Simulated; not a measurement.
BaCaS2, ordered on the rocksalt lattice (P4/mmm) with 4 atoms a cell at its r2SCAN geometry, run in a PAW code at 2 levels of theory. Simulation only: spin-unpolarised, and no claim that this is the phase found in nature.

The HSE06 input:
```yaml
crystal:
  lattice:
    - [4.3337646634, 0.0, 0.0]
    - [0.0, 4.3337646634, 0.0]
    - [0.0, 0.0, 6.1186359892]
  atoms:
    - { symbol: Ca, position: [0.0, 0.0, 0.0] }
    - { symbol: S, position: [0.0, 0.0, 0.5] }
    - { symbol: Ba, position: [0.5, 0.5, 0.5] }
    - { symbol: S, position: [0.5, 0.5, 0.0] }
kpoints:
  mp_grid: { grid: [4, 4, 4] }
  band_path:
    path:
      - [0.0, 0.0, 0.0]
      - [0.0, 0.5, 0.0]
      - [0.5, 0.5, 0.0]
      - [0.0, 0.0, 0.5]
      - [0.0, 0.5, 0.5]
      - [0.5, 0.5, 0.5]
    npoints: 1
hamiltonian:
  xc: hse06
scf:
  occupations: { method: fixed }
  n_extra_bands: 5
output:
  forces: true
  stress: true
  eigenvalues: true
  write_density: true
  write_potential: true
  elf: true
  volumetric_format: npy
```

Main results, then, where recorded, the levels near the gap in eV from the Fermi energy (columns number the bands from 0), one row a point of the path (Γ, X, M, Z, R, A):
```
Crystal: 4 atoms, lattice volume = 114.917 Å³
Symmetry: 16 space group operations
Space group: P4/mmm (ITA 123)
```
```
Basis set: ecut = 420 eV, 2245 PW (Γ)
k-points: 18 of 64
SCF 1 stopped early in 3 iterations: F = -9578.641690 eV  dr2 = 5.29e-5
Exchange kernel: α = 0.2500, screened, ω = 0.2079 Å⁻¹, Wigner–Seitz truncation, v(0) = 1042.6338 eV·Å³, q-mesh 4×4×4
SCF 2 stopped early in 7 iterations: F = -9585.775155 eV  dr2 = 9.64e-7
hybrid outer 1: dexx = +1.111e-2 eV, tail = 1.62e-5 eV
SCF 3 converged in 4 iterations: F = -9585.775103 eV  dr2 = 2.86e-9
hybrid outer 2: dexx = +4.245e-7 eV, tail = 1.00e-8 eV, Δε = 1.20e-3 eV
Free energy (F): -9585.775104 eV
Fermi energy:    4.992206 eV
--- Stress (GPa, compression-positive) ---
       -0.225743       0.000000       0.000000
        0.000000      -0.225743       0.000000
        0.000000       0.000000      -0.269686
  P = ⅓ Tr σ = -0.2404 GPa (-2.404 kbar)
```
```tsv
band_13	band_14	band_15	band_16	band_17	band_18
-0.016	0.000	0.000	3.203	4.073	5.099
-1.306	-0.953	-0.353	5.601	5.952	6.002
-0.091	-0.091	-0.063	3.229	3.229	5.697
-0.692	-0.122	-0.122	3.800	4.130	5.066
-1.341	-1.061	-0.997	5.641	6.221	6.634
-1.395	-0.300	-0.300	5.427	5.427	5.687
```

HSE06 gives a direct gap of 3.20 eV at Γ. The lowest empty level at M lies only 26 meV higher, so the place of the conduction bottom isn't settled.

PBE0. Against the first input these blocks differ (the band path and keys that only write files left aside):
```yaml
hamiltonian:
  xc: pbe0
```

```
Basis set: ecut = 420 eV, 2245 PW (Γ)
k-points: 18 of 64
SCF 1 stopped early in 3 iterations: F = -9578.641923 eV  dr2 = 5.29e-5
SCF 2 stopped early in 6 iterations: F = -9585.377268 eV  dr2 = 3.64e-6
hybrid outer 1: dexx = +1.685e-2 eV, tail = 2.64e-5 eV
SCF 3 converged in 4 iterations: F = -9585.377312 eV  dr2 = 8.65e-9
hybrid outer 2: dexx = +1.625e-6 eV, tail = 3.00e-8 eV, Δε = 1.68e-3 eV
Free energy (F): -9585.377312 eV
Fermi energy:    4.624299 eV
--- Stress (GPa, compression-positive) ---
       -0.246281       0.000000       0.000000
        0.000000      -0.246281       0.000000
        0.000000       0.000000      -0.288872
  P = ⅓ Tr σ = -0.2605 GPa (-2.605 kbar)
```
```tsv
band_13	band_14	band_15	band_16	band_17	band_18
-0.014	0.000	0.000	3.904	4.754	5.831
-1.339	-0.973	-0.370	6.336	6.677	6.738
-0.100	-0.100	-0.069	3.927	3.927	6.414
-0.703	-0.128	-0.128	4.508	4.847	5.778
-1.375	-1.084	-1.018	6.336	6.922	7.386
-1.427	-0.320	-0.320	6.162	6.162	6.413
```

PBE0 gives a direct gap of 3.90 eV at Γ. The lowest empty level at M lies only 23 meV higher, so the place of the conduction bottom isn't settled. The mean stress, -0.3 GPa, is small, and the program warns that its thresholds are loose for a hybrid's stress.

Totals of different functionals can't be compared.

The runs are scalar-relativistic, without spin-orbit coupling.

The meshes of the hybrids are coarse, so their gaps aren't converged to the digits shown.

Wall-clock times with 4 atoms in the input: PBE band structure, 5.5 s; PBE relaxation, 9.5 s; r2SCAN relaxation, 19 s; PBE0 single point, 88 s; HSE06 single point, 91 s. They ran on 2 threads of Arm Neoverse V1. Launch command: `dft run input.yaml --threads 2 --pin off --max-ram 2211MiB --backend cpu --events-out ev --progress --plain --runs-dir out`. This isn't a like-for-like benchmark. The hosts were shared, and the program was a development build.
